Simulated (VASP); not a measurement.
**From an unnamed-code input to VASP: InAs (strained wurtzite)**

Unnamed-code input

```yaml
crystal:
  lattice:
    - [4.3120589091, 0.0, 0.0]
    - [-2.1560294546, 3.7343525579, 0.0]
    - [0.0, 0.0, 7.1499620512]
  atoms:
    - { symbol: In, position: [0.3333333333, 0.6666666667, 0.0009980394] }
    - { symbol: In, position: [0.6666666667, 0.3333333333, 0.5009980394] }
    - { symbol: As, position: [0.3333333333, 0.6666666667, 0.3740019606] }
    - { symbol: As, position: [0.6666666667, 0.3333333333, 0.8740019606] }
kpoints:
  mp_grid: { grid: [12, 12, 4] }
  band_path:
    path:
      - [0.0, 0.0, 0.0]
      - [0.5, 0.0, 0.0]
      - [0.3333333333, 0.3333333333, 0.0]
      - [0.0, 0.0, 0.5]
      - [0.5, 0.0, 0.5]
      - [0.3333333333, 0.3333333333, 0.5]
      - [0.0, 0.0, -0.035563]
    npoints: 1
hamiltonian:
  xc: pbe
scf:
  occupations: { method: fermi_dirac, width: 0.02 }
  n_extra_bands: 5
output:
  forces: true
  stress: true
  eigenvalues: true
```

Which VASP files do the same job?



INCAR

```
ISMEAR = -1
PREC = Accurate
ENCUT = 520
LREAL = .FALSE.
LELF = .TRUE.
NBANDS = 26
LCHARG = .TRUE.
ISIF = 2
SIGMA = 0.02
LASPH = .TRUE.
LWAVE = .FALSE.
NELM = 120
EDIFF = 1E-7
GGA = PE
IBRION = -1
NSW = 0
```

KPOINTS

```
KPOINTS created by Atomic Simulation Environment
0
Gamma
12 12 4
0 0 0
```

KPOINTS_OPT

```
special points
7
Reciprocal
0.0000000000 0.0000000000 0.0000000000 1
0.5000000000 0.0000000000 0.0000000000 1
0.3333333333 0.3333333333 0.0000000000 1
0.0000000000 0.0000000000 0.5000000000 1
0.5000000000 0.0000000000 0.5000000000 1
0.3333333333 0.3333333333 0.5000000000 1
0.0000000000 0.0000000000 -0.0355630000 1
```

POSCAR

```
In As
 1.0000000000000000
     4.3120589091025323    0.0000000000288676    0.0000000000000000
    -2.1560294545762662    3.7343525578833732    0.0000000000000000
     0.0000000000000000    0.0000000000000000    7.1499620512000002
 In  As
   2   2
Cartesian
 -0.0000000000166664  2.4895683719318713  0.0071359436934156
  2.1560294545429328  1.2447841859803694  3.5821169692934158
 -0.0000000000166664  2.4895683719318713  2.6740998255065844
  2.1560294545429328  1.2447841859803694  6.2490808511065854
```

VASP ran with the recommended PBE PAW datasets (36 valence electrons in the cell). Other inputs would serve too.

|  | unnamed code | VASP |
| --- | --- | --- |
| gap between bands v and c | 0.00 eV | 0.00 eV |
| least direct gap | 0.00 eV | 0.00 eV |
| pressure | 1.4 GPa | 1.5 GPa |

Datasets and cutoffs are each program's own. VASP's cell holds 36 valence electrons and the unnamed code's 56. The unnamed code's stress includes a Pulay correction; VASP's doesn't.

The PBE single point behind this (4 atoms in its input) took 2.4 min (wall time) on one MPI rank of Intel Xeon Platinum 8488C. Command: `mpirun -np 1 vasp_std`. The host was shared with other jobs, which can slow a run.
